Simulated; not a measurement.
**Cd₃Se₂: start and end of a relaxation**

The guess for Cd₃Se₂ was proposed by analogy with related compounds (P-3m1, No. 164). Its size is a guess.

start:

Space group P-3m1 (No. 164). a = 4.450 Å, b = 4.450 Å, c = 7.140 Å, α = 90.00°, β = 90.00°, γ = 120.00°
```
atom  site  symmetry       x       y       z
  Cd    2d       3m. 0.6667  0.3333  0.3660
  Cd    1a      -3m. 0.0000  0.0000  0.0000
  Se    2d       3m. 0.3333  0.6667  0.2280
```

Theory: DFT PBE, scalar-relativistic, plane waves, PAW. Cutoff 420 eV, Gaussian smearing, Γ-centred meshes. Cell and atoms relax first on a coarse mesh, the cell is then made exact in the group found at 0.06 to 0.08 Å, and last on a converged mesh; the steps can't lower the symmetry of their start. No spin polarisation.

end:

Space group P-3m1 (No. 164). a = 4.453 Å, b = 4.453 Å, c = 9.966 Å, α = 90.00°, β = 90.00°, γ = 120.00°
```
atom  site  symmetry       x       y       z
  Cd    2d       3m. 0.6667  0.3333  0.3900
  Cd    1a      -3m. 0.0000  0.0000  0.0000
  Se    2d       3m. 0.3333  0.6667  0.3186
```

The symmetry stays P-3m1 (No. 164). The volume per atom grows by 39.8 %, from 24.5 to 34.2 Å³. The shortest distance goes from 2.75 Å (Cd–Se) to 2.67 Å (Cd–Se). The ratio c/a of the conventional cell changes by a factor of 1.39.

For Cd₃Se₂, the volume per atom is 34.23 Å³, the density is 4.80 g/cm³ and the energy over the elements is −0.298 eV/atom. The gap on the 12×12×4 mesh of the 5-atom cell is 0.27 eV.

Energies over the elements count from the elements' standard structures at the same level, with no fitted energy shifts.

The last run used Gaussian smearing of 0.01 eV. No dispersion correction is applied, so the spacing and binding between layers, chains or molecules are poorly described. Kohn–Sham gaps at this level usually fall short of measured ones. The reference form of Se is held partly by dispersion forces, which this level lacks. Small gaps are read on the mesh alone, and bands can cross between its points. A structure relaxed within its symmetry needn't be a true minimum. Another cell of the same search, in P6_3/mmc, lies 88 meV/atom lower, so this cell isn't the stable form at this level.

Cost: 4 of the runs behind this (PBE cell relaxation; inputs of 5 to 10 atoms) needed 31 s to 7.4 min of wall time each, on one thread of Arm Neoverse V1. Launch command: `dft run input.yaml --threads 1 --pin off --max-ram 2560MiB --backend cpu --events-out ev --progress --plain --runs-dir out`. The hosts were shared, so the times are rough. The program was a development build.
